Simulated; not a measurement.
# SrAl₂H₂: input and output

The input, for the program (plane waves, PAW):

```yaml
crystal:
  lattice:
    - [2.199876, 3.851959, -0.022503]
    - [-2.224046, 3.865913, -0.050303]
    - [0.029004, -0.043856, 4.843174]
  atoms:
    - { symbol: H, position: [0.332574, 0.351905, 0.096206] }
    - { symbol: H, position: [0.671335, 0.685358, 0.902611] }
    - { symbol: Al, position: [0.3484, 0.317903, 0.487119] }
    - { symbol: Al, position: [0.653582, 0.675265, 0.542366] }
    - { symbol: Sr, position: [0.002803, 0.996767, 0.029652] }
kpoints:
  mp_grid: { grid: [5, 5, 4], shift: [0.5, 0.0, 0.0] }
magnetization:
  spin_polarized: false
scf:
  occupations: { method: fermi_dirac }
  lower_state_search: "off"
  max_iter: 200
hamiltonian:
  pseudopotentials: { kind: paw }
  xc: pbe
basis:
  ecutwfc: 420
  fft_grid_basis: typed
output:
  forces: true
  stress: true
  eigenvalues: true
  bader: true
  populations: true
  elf: true
  write_potential: true
  volumetric_format: npy
  dos:
    e_range: [-12, 8]
    de: 0.05
    projected: { site_lists: { Al: [Al], H: [H], Sr: [Sr] } }
checkpoint:
  read: saved_state
```

The saved state is an earlier solution for the same cell, perhaps on another mesh. 

Excerpt of what it printed:

```
Free energy (F): -4652.3015 eV
Harris-Foulkes:  -4652.3015 eV  (|F-HF|=2.02e-9)
Internal energy: -4652.2855 eV  (E = F + TS)
E sigma→0 (E₀):  -4652.2935 eV
Entropy (-TS):   -0.0161 eV (-3.214 meV/atom)
Fermi energy:    6.3744 eV
--- Forces (eV/Å), atoms counted from 1 ---
  atom   1  H      0.1664    -0.1322     0.6809
  atom   2  H     -0.0096    -0.1060    -0.1509
  atom   3  Al    -0.9096     0.0817    -0.7775
  atom   4  Al     0.8008     0.0795     0.4173
  atom   5  Sr    -0.0480     0.0770    -0.1699
--- Stress (GPa, compression-positive) ---
        3.3561      -1.0168      -0.5785
       -1.0168       3.1499       0.6872
       -0.5785       0.6872      -3.2892
  P = ⅓ Tr σ = 1.0723 GPa (10.723 kbar)
--- Bader charges: 5 sites ---
  site symbol  charge [e]  shift [e]
     0      H     -0.7500     0.0000
     1      H     -0.7803     0.0001
     2     Al     -0.3035     0.0067
     3     Al      0.4392     0.0067
     4     Sr      1.3946     0.0000
```

Origin: a strained cell with displaced atoms, so it need not be a known compound. Caveats: the k mesh is coarse if the cell is a metal.

The run behind this (5 atoms in its input) took 44 s of wall time on 2 threads (processor not recorded). The program was a development build.
